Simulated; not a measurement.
**Relaxing CaBiCl₃**

Level of theory: DFT PBE, scalar-relativistic, plane waves, PAW.

The start puts CaBiCl₃ on the sites of a reported KNbO3 cell (P4mm, No. 99), with Ca in place of K, Bi in place of Nb, Cl in place of O, at a guessed volume.

Input of the last, converged step (default PAW datasets):

```yaml
crystal:
  lattice:
    - [5.8393400817, 0.0, 0.0]
    - [0.0, 5.8393400817, 0.0]
    - [0.0, 0.0, 5.7276947245]
  atoms:
    - { symbol: Ca, position: [0.0, 0.0, 0.6891531578] }
    - { symbol: Bi, position: [0.5, 0.5, 0.587112528] }
    - { symbol: Cl, position: [0.5, 0.5, 0.0902043458] }
    - { symbol: Cl, position: [0.5, 0.0, 0.6377649842] }
    - { symbol: Cl, position: [0.0, 0.5, 0.6377649842] }
basis:
  ecutwfc: 420
kpoints:
  mp_grid: { grid: [8, 8, 8] }
hamiltonian:
  xc: pbe
scf:
  occupations: { method: gaussian, width: 0.1 }
output:
  forces: true
  stress: true
  eigenvalues: true
relax:
  adjacent_minimum: "off"
  f_tol: 0.01
  max_steps: 80
  cell: { stress_tol: 0.05 }
```

Launched as:

```bash
dft run input.yaml --threads 1 --pin off --max-ram 2560MiB --backend cpu --events-out ev --progress --plain --runs-dir out
```

Time: 5.8 min on 1 thread of Arm Neoverse V1 (shared host), peak memory 0.6 GiB.

End of the output:

```
SCF converged after 6 iterations
Free energy (F): -17456.586227 eV
Harris-Foulkes:  -17456.586227 eV  (|F-HF|=2.91e-11)
Internal energy: -17456.578071 eV  (E = F + TS)
E sigma→0 (E₀):  -17456.582149 eV
Entropy (-TS):   -0.008156 eV (-1.631 meV/atom)
Fermi energy:    4.390526 eV
--- Per-component energies (eV) ---
  E_band       = -487.224846
  E_kinetic    = 1058.406077
  E_local      = -4274.774874  (includes V_loc(G=0)·N_el)
  E_nonlocal   = 709.519136
  E_hartree    = 1519.320246
  E_xc         = -608.777529
  E_vxc        = -679.608391  (∫ρ·V_xc dr)
  E_paw        = -13497.763950  (= ΣΔE_a)
  E_vpaw       = -339.407303  (= ΣTr[D̂ρ^β])
  E_aug_tail   = -0.000162  (compensation charges beyond the density's cutoff)
  E_ewald      = -2362.507016
  E_smearing   = -0.008156  (= −TS)
  E_closure    =  0.000000  (closes the sum)
  Σ components = -17456.586227   (vs F -17456.586227, Δ=0.00e0)
--- Forces (eV/Å), atoms counted from 1 ---
  atom   1  Ca     0.00000000     0.00000000    -0.00126775
  atom   2  Bi     0.00000000     0.00000000    -0.00253280
  atom   3  Cl     0.00000000     0.00000000     0.00355814
  atom   4  Cl     0.00000000     0.00000000     0.00011963
  atom   5  Cl     0.00000000     0.00000000     0.00011963
  max |Σ_I F_I| component: 3.15e-6 eV/Å
--- Stress (GPa, compression-positive) ---
        0.004617       0.000000       0.000000
        0.000000       0.004617       0.000000
        0.000000       0.000000       0.006905
  P = ⅓ Tr σ = 0.0054 GPa (0.054 kbar)
--- Relaxed structure (6 steps of the walk, 6 accepted, 1 SCFs on fresh bases) ---
  F+E_penalty+E_count = -17456.58622709 eV   max|allowed force component| = 3.559e-3 eV/Å   (the final SCF, on the basis selected at the relaxed cell)
  cell:  # Å, volume = 197.2523 Å³
    - [5.918883, 0.000000, 0.000000]
    - [0.000000, 5.918883, 0.0]
    - [0.000000, 0.0, 5.630443]
  atoms:
    - { symbol: Ca, position: [0.000000, 0.0, 0.629753] }
    - { symbol: Bi, position: [0.500000, 0.500000, 0.627545] }
    - { symbol: Cl, position: [0.500000, 0.500000, 0.127304] }
    - { symbol: Cl, position: [0.500000, 0.000000, 0.628699] }
    - { symbol: Cl, position: [0.000000, 0.500000, 0.628699] }
```

Absolute energies hang on the potentials; compare differences alone.

The result has space group P4/mmm (No. 123). Ca is coordinated by 4 Cl at 2.96 Å; around Bi lie 6 Cl at 2.82–2.96 Å; Cl on Wyckoff site c (1 atom of the primitive cell) has 2 Bi at 2.82 Å; around Cl on Wyckoff site e (2 atoms of the primitive cell) lie 2 Bi at 2.96 Å and 2 Ca at 2.96 Å.

Against the elements it lies at -0.97 eV/atom. Energies over the elements count from the elements' standard structures at the same level (Cl₂ as a molecule), with no empirical corrections.

The k mesh leaves about 4 meV/atom of noise in metals. Spin–orbit coupling is left out.

Symmetry constrained the relaxation, so the result can be a saddle point.